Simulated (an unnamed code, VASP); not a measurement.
# Al26ZnN27 (Zn_Al): VASP beside the unnamed code

Wanted: the spread between two codes on one cell, functional and k mesh. Of the first pair: The cell is taken from a series of runs on this material, whose earlier steps may have relaxed, scaled, displaced or heated it; both programs get it as it stands.

Main program and level: unnamed code; plane waves, with VASP 6.6.1 beside it; r2SCAN.

### Step 1. The starting structure

The cell holds 54 atoms: 26 Al, 27 N and 1 Zn. Cell: a = 9.269 Å, b = 9.269 Å, c = 9.269 Å, α = 60.0°, β = 60.0°, γ = 60.0°. It derives from AlN (AlN (F-43m)). Nearest the centre at fractional (0.333, 0.667, 0.667): Zn54 at 0.01 Å, N35 at 2.00 Å, N43 at 2.01 Å, N41 at 2.01 Å, N44 at 2.02 Å, Al3 at 3.08 Å, Al11 at 3.08 Å, Al12 at 3.08 Å. The cell carries charge −1.

Structure file:

```xyz
54
Lattice="0.0000 6.5542 6.5542 6.5542 0.0000 6.5542 6.5542 6.5542 0.0000" Properties=species:S:1:pos:R:3 pbc="T T T"
Al   13.0963    6.5585    6.5518
Al    8.7329    2.1957    6.5517
Al   10.9129    4.3787    6.5398
Al    8.7323    6.5585    2.1885
Al    4.3632    2.1889    2.1822
Al    6.5481    4.3738    2.1818
Al   10.9124    6.5467    4.3714
Al    6.5482    2.1885    4.3671
Al    8.7435    4.3781    4.3714
Al   13.0989    8.7481    8.7413
Al    8.7214    4.3782    8.7321
Al   10.9152    6.5705    8.7338
Al    8.7207    8.7385    4.3714
Al    4.3635    4.3739    4.3672
Al    6.5531    6.5702    4.3717
Al   10.9148    8.7401    6.5636
Al    6.5530    4.3782    6.5634
Al   13.0991   10.9242   10.9174
Al    8.7333    6.5583   10.9148
Al   10.9225    8.7477   10.9171
Al    8.7328   10.9217    6.5516
Al    4.3700    6.5579    6.5517
Al    6.5526    8.7384    6.5401
Al   10.9219   10.9239    8.7407
Al    6.5525    6.5464    8.7319
Al    8.7443    8.7398    8.7332
N     1.0895    1.0998    1.0925
N     3.2764    3.2839    1.0950
N     5.4594    5.4666    1.0946
N     3.2757    1.1017    3.2769
N     5.4584    3.2842    3.2771
N     7.6406    5.4666    3.2760
N     5.4591    1.1012    5.4597
N     7.6407    3.2826    5.4596
N     9.8920    5.4014    5.3945
N     1.0940    3.2850    3.2784
N     3.2766    5.4667    3.2785
N     5.4593    7.6516    3.2780
N     3.2761    3.2852    5.4597
N     5.4576    5.4665    5.4596
N     7.5759    7.7187    5.3949
N     5.4588    3.2845    7.6446
N     7.5758    5.4012    7.7119
N     9.8990    7.7246    7.7178
N     1.0903    5.4696    5.4627
N     3.2743    7.6535    5.4626
N     5.4598    9.8391    5.4670
N     3.2735    5.4693    7.6466
N     5.4578    7.6557    7.6491
N     7.6411    9.8393    7.6487
N     5.4588    5.4733    9.8322
N     7.6411    7.6551    9.8325
N     9.8253    9.8384    9.8318
Zn    8.7382    6.5637    6.5579
```

### Step 2. The unnamed code: single point, r2SCAN, pair 1

The unnamed code runs on its PAW soft_1 files.

With cell and atoms fixed, the geometry can't cause a difference; cores, projectors, grids and the points listed under the comparison can.

Contents of input.yaml:

```yaml
crystal:
  checkpoint: "../qm1.relax.run"
  host: checkpoint
total_charge: -1
basis:
  ecutwfc: 500
  xc_grid: 2
hamiltonian:
  xc: r2scan
  pseudopotentials: { kind: paw, paw: { folder: soft_1 } }
kpoints:
  mp_grid: { grid: [2, 2, 2], shift: [0.5, 0.5, 0.5] }
scf:
  occupations: { method: fermi_dirac, width: 0.01 }
  max_iter: 100
output:
  forces: true
  eigenvalues: true
  charged_corrections:
    epsilon: 4.64
    static_epsilon: 8.51
    defect_position: [0.333333, 0.666667, 0.666667]
  eigenstates: { localisation: true }
  populations: true
  band_densities: [{ bands: [v1, v1] }, { bands: [c1, c1] }]
  write_density: true
  write_potential: true
  volumetric_format: npy
checkpoint:
  read: "../qm1.relax.run"
  write: "../qm1.point.run"
  compress: false
  write_wavefunctions: false
  write_every: 100000
```

The run is started by

```console
> dft run input.yaml --threads 4 --pin off --max-ram 7536MiB --backend cpu --events-out ev --progress --plain --runs-dir out
```

Numbers of over 12 decimals in the logs are rounded to 6 here.

Output:

```text
crystal.checkpoint: the structure is that of <dir>, a `relax` run, at its step 6: its result, under r2scan at a charge of -1 e; 54 atoms read, 0 with a starting moment; crystal.structure_sha256 for this input is
Engine: dft, aarch64-unknown-linux-gnu
Pseudopotentials: kind: paw
Pseudopotential: Al, paw, valence charge 3, recommended cutoff 500 eV (meta_gga), soft_1/Al.paw
Pseudopotential: N, paw, valence charge 5, recommended cutoff 500 eV (meta_gga), soft_1/N.paw
Pseudopotential: Zn, paw, valence charge 12, recommended cutoff 500 eV (meta_gga), soft_1/Zn.paw
Functional definition: r2SCAN
  parameter k0 = 0.174
  parameter k1 = 0.065
  parameter a1 = 4.9479
  exchange = r2scan_x(k0 = k0, k1 = k1, a1 = a1)
  correlation = r2scan_c
Crystal: 54 atoms, lattice volume = 563.102 Å³
Basis set: ecut = 500 eV, 14331 PW (Γ), exchange–correlation on 144×144×144 points (8 copies of the dense FFT grid, shifted against one another)
Bands: 167, of which v1, the nominal top of the filled ones, is band 113 counted from 1 (112 counted from 0)
Symmetry: 1 space group operations
Space group: P1 (ITA 1), of the structure as read, at distance tolerance 8.3e-5 Å
k-points: 4 of 8 (time reversal used)
Non-local potential: Al, projectors of the file, l = 0: 2, l = 1: 2, l = 2: 1
Non-local potential: N, projectors of the file, l = 0: 2, l = 1: 2, l = 2: 1
Non-local potential: Zn, projectors of the file, l = 0: 2, l = 1: 2, l = 2: 3, l = 3: 1
PAW form: soft (Blöchl's): semilocal exchange-correlation on the pseudo side does not see the compensation charge
PAW frozen core: Al, regenerated for the run's functional (the file was generated under x = pbe(κ = 0.804, μ = 0.219515), c = pbe(β = 0.066725))
PAW frozen core: N, regenerated for the run's functional (the file was generated under x = pbe(κ = 0.804, μ = 0.219515), c = pbe(β = 0.066725))
PAW frozen core: Zn, regenerated for the run's functional (the file was generated under x = pbe(κ = 0.804, μ = 0.219515), c = pbe(β = 0.066725))
PAW one-centre angular grid: Al, 302 points (default); XC on 160 Gauss nodes
PAW one-centre angular grid: N, 302 points (default); XC on 160 Gauss nodes
PAW one-centre angular grid: Zn, 590 points (default); XC on 160 Gauss nodes
Initial density: read from a saved state, or passed on in memory by an earlier SCF of this step, an earlier step, the calling program or the single point that the run made first
Stability of the state it starts from, as read at its close in the unpolarized treatment: not read negative (Ritz values of 1 − χ₀K, real part plus size of imaginary part, from 1.1 to 1.5, by its mixing steps under no symmetry)
Initial wavefunctions: pseudopotential atomic-orbital guess — the wavefunctions supplied were not used: k-point sampling differs
Functional: x = r2scan, c = r2scan; τ floored in thin density (d = 2e-4 eV/Å³)
iter 1 solved again at ethr=2.91e-5 eV; its pass at ethr=3.10e-3 eV (dr2=6.59e-2 eV) is discarded
SCF iter   1: F=—  HF=-27841.040915 eV  |F-HF|=—  |Δ(HF+E_count)|=         —  Δρ=3.69e-3  dr2=6.94e-2  dr2_τ=6.34e-3  ethr=2.91e-5  ⟨swp⟩=12.8  Hψ=5147  notcnv=0  defer=2
preconditioner: auto → Resta (q_TF=auto, 2.343 Å⁻¹)  ε∞=3.8  [insulator: Δε(μ)=3.742 eV  Ē_g=14.122 eV  σ=0.010 eV  W_gap=1.00  n_scr=112 (ndim 8)  ℏωp=23.5 eV  f_vac=0.000  D(μ)=0.00/eV (n_scr^D=0)  ε∞_Penn≈3.8]
SCF iter   2: F=—  HF=-27841.025503 eV  |F-HF|=—  |Δ(HF+E_count)|=   1.54e-2  Δρ=1.44e-3  dr2=5.83e-3  dr2_τ=1.40e-3  ethr=2.91e-5  ⟨swp⟩=3.2  Hψ=1136  notcnv=0  defer=145
SCF iter   3: F=—  HF=-27841.026726 eV  |F-HF|=—  |Δ(HF+E_count)|=   1.22e-3  Δρ=6.59e-4  dr2=1.36e-3  dr2_τ=6.26e-5  ethr=2.58e-6  ⟨swp⟩=2.5  Hψ=598  notcnv=0  defer=144
SCF iter   4: F=—  HF=-27841.027089 eV  |F-HF|=—  |Δ(HF+E_count)|=   3.64e-4  Δρ=1.32e-4  dr2=6.19e-5  dr2_τ=2.22e-6  ethr=6.01e-7  ⟨swp⟩=2.0  Hψ=860  notcnv=0  defer=144
SCF iter   5: F=—  HF=-27841.026832 eV  |F-HF|=—  |Δ(HF+E_count)|=   2.57e-4  Δρ=6.19e-5  dr2=1.20e-5  dr2_τ=3.13e-7  ethr=2.74e-8  ⟨swp⟩=2.0  Hψ=871  notcnv=0  defer=144
SCF iter   6: F=—  HF=-27841.026831 eV  |F-HF|=—  |Δ(HF+E_count)|=   1.43e-6  Δρ=1.57e-5  dr2=9.87e-7  dr2_τ=8.84e-8  ethr=5.31e-9  ⟨swp⟩=2.0  Hψ=867  notcnv=0  defer=144
SCF iter   7: F=—  HF=-27841.026831 eV  |F-HF|=—  |Δ(HF+E_count)|=   4.98e-8  Δρ=5.44e-6  dr2=1.16e-7  dr2_τ=1.28e-8  ethr=4.37e-10  ⟨swp⟩=2.0  Hψ=889  notcnv=0  defer=144
SCF iter   8: F=-27841.026831 eV  HF=-27841.026831 eV  |F-HF|=5.89e-10  |Δ(HF+E_count)|=   9.96e-9  Δρ=7.56e-7  dr2=2.65e-9  dr2_τ=2.40e-10  ethr=4.42e-11  ⟨swp⟩=20.5  Hψ=5579  notcnv=0
SCF 1 converged in 8 iterations: F = -27841.026831 eV  dr2 = 2.65e-9
  greatest PAW one-centre occupation: 0.985 electrons in one spin orbital (limit 2), on the Zn atom at site 34 (counted from 0), in its partial waves of l = 2
SCF converged after 8 iterations
Free energy (F): -27841.026831 eV
[...]
atom  49  Al     0.04567646     0.03926032     0.05670057
  atom  50  N     -0.03983760    -0.06508127    -0.04227369
  atom  51  Al     0.02743079     0.05186786     0.04367697
  atom  52  N     -0.03220894    -0.03090871    -0.03768867
  atom  53  Al     0.02835090     0.05507765     0.05473755
  atom  54  N     -0.04766588    -0.02773267    -0.02730317
  max |Σ_I F_I| component: 1.72e-2 eV/Å
--- Charged-cell corrections in eV (Makov–Payne, q = -1.000 e, ε = 4.640 of the electrons, 8.510 with the ions) ---
  F (periodic)     = -27841.026831  (uncorrected; the corrections below are reported, never added to it)
  E_corr1          = +0.542727  (monopole, q²α_M/2εL)
  F Makov-Payne    = n/a  (the rows are of the electrons' constant alone; dft place-levels tells what screens the charge)
  no potential alignment in this run, which stands beside a crystal: run the host's input off dft write-host-input, and read the two finished runs by dft place-levels (neither reads a slab, a wire or a sheet, whose cell leaves a vacuum)
--- Band table (eV) ---
  k-point 0: bands = [... 109 lower, 6.5648, 7.0678, 7.3737, 7.3755, 11.8688, 11.9249, 11.9255, 12.0496, ... 50 higher]
  k-point 1: bands = [... 109 lower, 6.5982, 6.7560, 7.2214, 7.2922, 11.1607, 12.1251, 12.1544, 12.8107, ... 50 higher]
  k-point 2: bands = [... 109 lower, 6.5980, 6.7564, 7.2215, 7.2916, 11.1607, 12.1253, 12.1541, 12.8109, ... 50 higher]
  k-point 3: bands = [... 109 lower, 6.5985, 6.7569, 7.2219, 7.2902, 11.1607, 12.1252, 12.1542, 12.8105, ... 50 higher]
--- Löwdin populations: 54 sites ---
  site symbol       q [e]
     0     Al      1.9004
     1      N      6.0528
     2     Al      1.9004
     3      N      6.0577
     4     Al      1.9171
     5      N      6.0577
     6     Al      1.9004
     7      N      6.0577
     8     Al      1.9014
     9      N      6.0568
    10     Al      1.9014
    11      N      6.0577
    12     Al      1.9170
    13      N      6.0576
    14     Al      1.9014
    15      N      6.0578
    16     Al      1.9162
    17      N      6.1719
    18     Al      1.8984
    19      N      6.0634
    20     Al      1.9170
    21      N      6.0577
    22     Al      1.9167
    23      N      6.0634
[...]
46     Al      1.9170
    47      N      6.0577
    48     Al      1.8985
    49      N      6.0631
    50     Al      1.9172
    51      N      6.0577
    52     Al      1.9168
    53      N      6.0632
  spilling = 0.008379 (of n_electrons = 226.000000)
--- Band densities, each state counted as filled ---
  window                                       electrons  max residual (eV)  cut levels
  bands: [v1, v1]                               2.000000             1.6e-9           0
  bands: [c1, c1]                               2.000000             9.2e-5           0
```

Elapsed: 49 s, on 4 threads of Arm Neoverse V1, shared host; peak memory 2.6 GiB.

In the SCF lines HF is the Harris–Foulkes energy and dr2 the Hartree energy of the density residual, in eV; the loop may stop once dr2 is under the threshold and the program's other checks hold. Hψ counts applications of the Hamiltonian.

### Step 3. VASP: single point, r2SCAN, pair 1

The same cell, functional, mesh and smearing now go to VASP, with its own data sets.

Lines of VASP's logs that name or quote its potential files are left out.

Contents of INCAR:

```
SYSTEM = Al26ZnN27
PREC = Accurate
ENCUT = 580
EDIFF = 1E-06
NELM = 120
ISMEAR = -1
SIGMA = 0.01
LREAL = Auto
ALGO = Normal
METAGGA = R2SCAN
LASPH = .TRUE.
NELECT = 226
NBANDS = 152
LORBIT = 11
LWAVE = .FALSE.
LCHARG = .FALSE.
ISIF = 2
ISYM = 0
GGA_COMPAT = .FALSE.
EFERMI = MIDGAP
LMIXTAU = .TRUE.
KPAR = 4
```

Contents of POSCAR:

```
Al26ZnN27
1.0
    0.0000000000      6.5541898631      6.5541898631
    6.5541898631      0.0000000000      6.5541898631
    6.5541898631      6.5541898631      0.0000000000
Al N Zn
26 27 1
Direct
    0.0010686056      0.9985607458      0.9995900506
    0.0011047009      0.9985093849      0.3339002095
    0.0004352120      0.9973763788      0.6676432250
    0.0011181073      0.3327896150      0.9995410458
    0.0006069335      0.3323426452      0.3333620749
    0.0005731796      0.3323104048      0.6667603323
    0.0004362353      0.6665248256      0.9984224174
    0.0005592989      0.6657441983      0.3333456636
    0.0004603186      0.6665071975      0.6675293733
    0.3349472624      0.9987567009      0.9997899900
    0.3348143661      0.9974785891      0.3331804480
    0.3348295449      0.9977174204      0.6676655082
    0.3348429382      0.3321255074      0.9984230392
    0.3339547583      0.3323649455      0.3333940367
    0.3348138176      0.3322005706      0.6676332464
    0.3348192697      0.6666173808      0.9987006199
    0.3347983822      0.6666078945      0.3332081907
    0.6669412473      0.9987749233      0.9998024997
    0.6667364936      0.9985836158      0.3338928105
    0.6669258622      0.9987442657      0.6677521426
    0.6667842719      0.3328223064      0.9995773707
    0.6667182423      0.3329042671      0.3338507148
    0.6656776688      0.3321783273      0.6675755113
    0.6669533714      0.6666511133      0.9997530408
    0.6656665477      0.6665992742      0.3331493068
    0.6658890296      0.6665685638      0.6675794956
    0.0841305641      0.0825588160      0.0836667213
    0.0841052701      0.0829653551      0.4169272377
    0.0840528157      0.0829614213      0.7500080930
    0.0841352585      0.4158305897      0.0839511550
    0.0841336723      0.4158712887      0.4169470557
    0.0840700934      0.4157643304      0.7499869575
    0.0840556607      0.7489498113      0.0839640098
    0.0840218046      0.7489657644      0.4168122567
    0.0689463203      0.7541078008      0.7551612381
    0.4172470506      0.0829552688      0.0839551097
    0.4171876121      0.0830292057      0.4168879348
    0.4173116693      0.0828287086      0.7501171894
    0.4171985485      0.4158031824      0.0840379517
    0.4171820946      0.4158121961      0.4168714339
    0.4224536238      0.4006720115      0.7552205030
    0.4173047855      0.7490560698      0.0838196034
    0.4224191194      0.7542135750      0.4016589728
    0.4228810676      0.7546497411      0.7556889869
    0.7508219733      0.0826420820      0.0837035677
    0.7507993041      0.0826556026      0.4169241372
    0.7511478781      0.0829709277      0.7500502259
    0.7508549511      0.4158257677      0.0836258849
    0.7511984685      0.4158570485      0.4168631615
    0.7511932150      0.4158033571      0.7500322139
    0.7511785602      0.7489573302      0.0839101388
    0.7511607332      0.7490257729      0.4168107355
    0.7510381954      0.7490344145      0.7500476259
    0.3344012197      0.6661691206      0.6670501314
```

Contents of KPOINTS:

```
Points of the shifted mesh
8
Reciprocal
 0.2500000000  0.2500000000  0.2500000000 1
 0.2500000000  0.2500000000  0.7500000000 1
 0.2500000000  0.7500000000  0.2500000000 1
 0.2500000000  0.7500000000  0.7500000000 1
 0.7500000000  0.2500000000  0.2500000000 1
 0.7500000000  0.2500000000  0.7500000000 1
 0.7500000000  0.7500000000  0.2500000000 1
 0.7500000000  0.7500000000  0.7500000000 1
```

The projector-augmented-wave data sets are Al, N and Zn (PBE family, release 64).

The run is started by

```console
> mpirun -np 8 vasp_std
```

Output:

```text
[banner, memory and clock lines left out]
running    8 mpi-ranks, on    1 nodes
[...]
|                                                                             |
|           W    W    AA    RRRRR   N    N  II  N    N   GGGG   !!!           |
|           W    W   A  A   R    R  NN   N  II  NN   N  G    G  !!!           |
|           W    W  A    A  R    R  N N  N  II  N N  N  G       !!!           |
|           W WW W  AAAAAA  RRRRR   N  N N  II  N  N N  G  GGG   !            |
|           WW  WW  A    A  R   R   N   NN  II  N   NN  G    G                |
|           W    W  A    A  R    R  N    N  II  N    N   GGGG   !!!           |
|                                                                             |
|     For optimal performance we recommend to set                             |
|       NCORE = 2 up to number-of-cores-per-socket                            |
|     NCORE specifies how many cores store one orbital (NPAR=cpu/NCORE).      |
|     This setting can greatly improve the performance of VASP for DFT.       |
[...]
DAV:   5    -0.629206800362E+03   -0.11921E+00   -0.11907E+00  2944   0.359E+00BRMIX: very serious problems
 the old and the new charge density differ
 old charge density:   225.00000 new  226.00000
BRMIX: very serious problems
 the old and the new charge density differ
 old charge density:   225.00000 new  226.00000
BRMIX: very serious problems
 the old and the new charge density differ
 old charge density:   225.00000 new  226.00000
BRMIX: very serious problems
 the old and the new charge density differ
 old charge density:   225.00000 new  226.00000
    0.469E+01
DAV:   6    -0.525187288532E+03    0.10402E+03   -0.22201E+02  3272   0.512E+01    0.216E+01
DAV:   7    -0.505128027635E+03    0.20059E+02   -0.20743E+01  2688   0.142E+01    0.124E+01
DAV:   8    -0.526911949884E+03   -0.21784E+02   -0.14872E+01  2712   0.115E+01    0.675E+00
DAV:   9    -0.505829677970E+03    0.21082E+02   -0.10265E+01  2648   0.114E+01    0.198E+00
[...]
DAV:  21    -0.509119731739E+03   -0.18504E-05   -0.40771E-06  2424   0.982E-03    0.155E-02
DAV:  22    -0.509119741790E+03   -0.10051E-04   -0.14544E-05  3016   0.154E-02    0.565E-03
DAV:  23    -0.509119741955E+03   -0.16510E-06   -0.11845E-06  1704   0.385E-03
   1 F= -.50911974E+03 E0= -.50911974E+03  d E =0.000000E+00
```

Parts of OUTCAR (step 3):

```text
  Total       13.5639883     13.5652182     13.5658215     -0.6380747     -0.6573690     -0.6593509
  in kB       38.5932132     38.5967126     38.5984292     -1.8154950     -1.8703925     -1.8760315
  external PRESSURE =      38.5961184 kB  Pullay stress =       0.0000000 kB

 POSITION                                       TOTAL-FORCE (eV/Angst)
 -----------------------------------------------------------------------------------
     13.09626      6.55851      6.55176         0.037606      0.041929      0.036484
      8.73287      2.19569      6.55166         0.050009      0.034259      0.038584
     10.91285      4.37871      6.53985         0.053438      0.026287      0.044984
      8.73235      6.55851      2.18849         0.046331      0.039416      0.040149
      4.36316      2.18890      2.18221         0.030075      0.027296      0.029745
      6.54810      4.37383      2.18178         0.052457      0.051491      0.025515
     10.91238      6.54671      4.37139         0.052902      0.045227      0.033042
      6.54822      2.18848      4.36708         0.045261      0.026011      0.046376
      8.74353      4.37813      4.37143         0.041386      0.025563      0.020502
     13.09885      8.74812      8.74135         0.033955      0.043609      0.042959
      8.72139      4.37816      8.73210         0.055680      0.030972      0.050019
     10.91524      6.57054      8.73377         0.050446      0.023559      0.044357
      8.72067      8.73848      4.37144         0.064877      0.053065      0.034903
      4.36351      4.37393      4.36719         0.028272      0.043264      0.046943
[...]
-----------------------------------------------------------------------------------
    total drift:                                0.012956      0.006006      0.004465

  FREE ENERGIE OF THE ION-ELECTRON SYSTEM (eV)
  ---------------------------------------------------
  free  energy   TOTEN  =      -509.1197419550 eV

  energy  without entropy=     -509.1197419550  energy(sigma->0) =     -509.11974196

[... 1 further part left out ...]
```

The run ends at a pressure of 3.86 GPa, with forces up to 0.12 eV/Å.

### Step 4. Differences

Known differences besides the potentials themselves: VASP keeps PBE cores, the unnamed code makes them for the functional; the cutoff is 500 eV in the unnamed code and 580 eV in VASP (PREC = Accurate, projectors in real space). Total energies have different zeros and are not compared.

Both answers:

```csv
quantity,unnamed code,VASP,difference
gap on the k mesh (eV),3.785,3.776,+0.009
```

Forces on 10 of the 54 atoms, those with the largest forces and the largest differences (eV/Å; atoms numbered as in POSCAR):

```csv
atom,"unnamed code x, y, z","VASP x, y, z"
Al13,"0.065, 0.046, 0.039","0.065, 0.053, 0.035"
Al20,"0.045, 0.056, 0.047","0.043, 0.058, 0.047"
Al26,"0.028, 0.055, 0.055","0.030, 0.061, 0.060"
N35,"-0.047, 0.023, 0.027","-0.022, -0.003, 0.002"
N36,"-0.064, -0.045, -0.052","-0.065, -0.046, -0.053"
N41,"0.023, -0.057, 0.025","-0.004, -0.033, 0.000"
N43,"0.026, 0.023, -0.047","0.001, -0.002, -0.023"
N44,"-0.089, -0.095, -0.087","-0.065, -0.072, -0.062"
N47,"-0.054, -0.043, -0.067","-0.056, -0.044, -0.067"
N51,"-0.040, -0.065, -0.042","-0.041, -0.065, -0.042"
```

The forces differ by 7.6 meV/Å r.m.s., which is 18.5 % of the r.m.s. force of 0.041 eV/Å (both taken over all components). A gap on the mesh is an upper bound, since the band edges may lie between its points. The cell carries a charge of -1 e against a uniform background, so its pressure also hangs on how the neutralising background is counted, and in a defect's cell a gap may be the spacing between its levels.

(Continued in part 2 of 2.)

[Lines on the potential files, build, host, timing and source positions are cut from VASP's logs without a mark.]

[Logs are printed without paths, hosts, clocks, repeated set-up lines and the standing remarks that a program may print on its own settings, such as how far it seeks lower states.]

[Hosts, paths, dates, database ids (printed as entryN), source tags and the programs' standing remarks are cut or masked in the printed files.]

[VASP runs that did not converge can be left out without a line of their own.]
